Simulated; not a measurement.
# A sheet of BiSb under strain

A free-standing layer, 2 atoms in a cell of 4.181 × 4.181 Å at 120° (honeycomb type), 1.70 Å between its outer nuclei, built from a prototype, its stability not tested in these runs. The program: PBE+D3(BJ), PAW, 420 eV, 9×9×1 mesh. It is strained by x per cent equally along both axes, atoms relaxed; y is the tensile stress along x per length. The small cell can't ripple, as a free sheet would under compression.

| x (%) | y (N/m) |
| --- | --- |
| -4.0 | -1.71 |
| -2.0 | -0.78 |
| 0.0 | 0.01 |
| 2.0 | 0.68 |
| 4.0 | 1.24 |
| 7.0 | ? |

**Question.** Fit y = c1 x + c2 x² to the other rows, give the stiffness, and predict the missing row.

**Answer.** Least squares on the rows shown. y = 0.3680 x − 0.01456 x². The stiffness C11 + C12 is 100 c1 = 37 N/m, and the parabola would peak at x = 13 %, far outside the rows, so that is no strength. At x = 7.0 the fit asked for gives 1.86 N/m. The run gave 1.93 N/m, so the fit is 0.07 N/m too low, 1.9 % of the span of the series, against an rms of 0.008 N/m on the fitted rows. The row lies outside the fitted range. With a term in x³ added, a fit to the same known rows predicts 1.94 N/m, so most of the miss is curvature that the known rows already hold.

Spin–orbit coupling is left out, which can shift energies with elements as heavy as these.

Wall-clock times with 2 atoms in the input, where recorded: PBE+D3(BJ) relaxation (5 runs), 91 s to 2.3 min each; PBE+D3(BJ) cell relaxation, 1.9 min. They ran on one thread (processor not recorded). Each time covers all that its run computed. The program was a development build.
